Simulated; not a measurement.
Start of a relaxation of Si3GeO8:

```xyz
12
Lattice="4.5322 0.0000 0.0000 0.0000 4.5322 0.0000 0.0000 0.0000 6.6880" Properties=species:S:1:pos:R:3 pbc="T T T"
Si    2.2661    2.2661    3.3440
Si    2.2661    0.0000    5.0160
Si    0.0000    2.2661    1.6720
Ge    0.0000    0.0000    0.0000
O     3.3991    4.0935    5.8520
O     1.1330    1.8274    2.5080
O     1.8274    3.3991    4.1800
O     4.0935    1.1330    0.8360
O     2.7047    1.1330    4.1800
O     0.4387    3.3991    0.8360
O     1.1330    0.4387    5.8520
O     3.3991    2.7047    2.5080
```

Level of theory: DFT PBE, scalar-relativistic, plane waves, PAW. Cutoff 420 eV, Gaussian smearing, Γ-centred meshes. Cell and atoms relax first on a coarse mesh and then on a converged one. In between, the cell is made exact in the group found at 0.06 Å. The steps can't lower the symmetry of their start. No spin polarisation.

A guess keeps its type if space group and coordination stay and the shape of the cell changes little (axis ratios within about 15 %, angles within 6°); the volume may change.

Problem. Will the relaxed cell still be of the starting type?

Solution. It keeps its type. The symmetry stays P-4 (No. 81). The volume per atom grows by 36.3 %, from 11.4 to 15.6 Å³. The shortest distance goes from 1.47 Å (Ge–O and Si–O) to 1.63 Å (Si–O). The ratio c/a of the conventional cell changes by a factor of 1.01. Counting neighbours within 15 % of an atom's shortest distance, the start has Ge 4, O 2, Si 4 and the end Ge 4, O 2, Si 4.

Formation energies are uncorrected and refer to the elements' standard structures at the same level (O₂ as a molecule).

Problem. At what energy does it end?

Solution. −2.476 eV/atom. It lies below the elements, which doesn't yet make it stable against other compounds or structures.

The last run used a 6×6×4 mesh (in the run's order of axes) for its 12-atom cell and Gaussian smearing of 0.02 eV. A later test with randomly moved atoms came back to the same energy, though modes that don't fit the test's cell weren't probed.

Wall-clock times with 12 atoms in the input, where recorded: PBE single point, 12 s; PBE cell relaxation (2 runs), 2.8 to 3.1 min each. They ran on one thread of Arm Neoverse V1. Launch command: `dft run input.yaml --threads 1 --pin off --max-ram 2560MiB --backend cpu --events-out ev --progress --plain --runs-dir out`. Each time covers all that its run computed. The hosts were shared with other jobs. The program was a development build.
